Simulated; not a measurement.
Hf₂SnSe₆: computed properties

Theory: DFT PBE, scalar-relativistic, plane waves, PAW.

Plane waves to 420 eV, a k mesh through Γ of 12×12×2 on the computed 9-atom cell and Gaussian smearing (0.02 eV); no spin polarisation.

The structure is relaxed at this level of theory with its symmetry kept, and needn't be the ground state of this composition.

Space group P-3m1 (No. 164). a = 3.805 Å, b = 3.805 Å, c = 21.192 Å, α = 90.00°, β = 90.00°, γ = 120.00°
```tsv
atom	site	symmetry	x	y	z
Hf	2c	3m.	0.0000	0.0000	0.8343
Sn	1b	-3m.	0.0000	0.0000	0.5000
Se	2d	3m.	0.6667	0.3333	0.0920
Se	2d	3m.	0.6667	0.3333	0.4238
Se	2d	3m.	0.6667	0.3333	0.7606
```

| Property | Result |
| --- | --- |
| Space group | P-3m1 (No. 164) |
| Volume per atom | 29.53 Å³ |
| Formation energy from the elements' standard states (uncorrected) | -1.006 eV/atom |
| Kohn–Sham band gap | 0.45 eV |
| Orbital (Löwdin) character of the top 1 eV of the valence band | Se 4p 93 % |
| Orbital (Löwdin) character of the lowest 1 eV of the conduction band | Hf 5d 49 %, Se 4p 33 %, Sn 5s 11 % |
| Bader charge by site (e) | Hf (2 in the cell) 1.99, Sn (1 in the cell) 1.25, Se (2 in the cell) -0.99, Se (2 in the cell) -0.62, Se (2 in the cell) -0.99 |

Spin-orbit coupling is left out, which matters for the bands of heavy elements. The cell holds layers, chains or molecules and no dispersion correction was added, so their binding is poorly described.

The cell was found from a structure generator's guess, not taken from experiment. Kohn–Sham gaps at this level usually fall short of measured ones. Löwdin shares on free-atom orbitals overweight diffuse shells in the empty bands.

Wall times with 9 atoms in the input, where recorded: PBE single point, 11 min; PBE cell relaxation, 17 min. They ran on one thread of Arm Neoverse N1. Launch command: `dft run input.yaml --threads 1 --pin off --max-ram 2560MiB --backend cpu --events-out ev --progress --plain --runs-dir out`. The times give a sense of scale, and aren't a controlled comparison. The hosts were shared, so the times are rough. The program was a development build.
